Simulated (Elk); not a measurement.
Turning relativity up and down in W (bcc type)

```
CELL_PARAMETERS angstrom
-1.59202 1.59202 1.59202
1.59202 -1.59202 1.59202
1.59202 1.59202 -1.59202
ATOMIC_POSITIONS crystal
W 0.00000 0.00000 0.00000
```

The cell is held at a set volume and isn't relaxed, so it needn't be at zero pressure.

All numbers are PBE results (scalar-relativistic) from Elk 11.2.3 (with local patches), with a Γ-centred 17×17×17 k mesh, Fermi–Dirac smearing of 0.082 eV, R·Kmax = 7.5, lmax = 8, sphere radii W 2.48 bohr, no spin polarisation. Methods: all-electron APW+lo with Dirac cores.

Spin–orbit coupling is left out of the bands (the Dirac cores keep it), which matters for the heavy atoms. Elk's basis wasn't converged run by run.

The speed of light is multiplied by the factor in the first column at a fixed cell: 100 is the non-relativistic limit, and factors under 1 make relativity stronger than in nature. Core levels are depths below the Fermi level (valence top where gapped); d and s states are counted within 12 eV under the Fermi level.

```
c/c0  N(EF), interpolated DOS (states/eV/atom)  W 4s (eV)  W 4p splitting (eV)  centre of filled d (eV)  filled s in the sphere (e)  sphere electrons − Z, W
0.85                                      0.36      610.5               104.05                    -3.03                           ?                        ?
   1                                      0.41      564.0                67.80                    -2.99                        0.40                   -2.043
1.15                                      0.46      538.3                48.24                    -2.99                        0.37                   -2.023
   5                                      0.59      475.9                 2.17                    -2.97                        0.30                   -1.956
 100                                      0.61      472.9                 0.01                    -2.97                        0.29                        ?
```

(1) Fill in "sphere electrons − Z, W" for the row "100".

(2) Give the missing entry: row "0.85", column "sphere electrons − Z, W".

(3) Fill in "filled s in the sphere (e)" for the row "0.85".

Results:

(1) -1.952.

(2) -2.064.

(3) 0.46.

Run times: 5 timed runs behind this took 26 to 29 s of wall time each (median 26 s), on one thread of Intel Xeon Platinum 8581C (Emerald Rapids). Launch command: `OMP_NUM_THREADS=1 elk`. The hosts were shared with other jobs, which can slow a run.
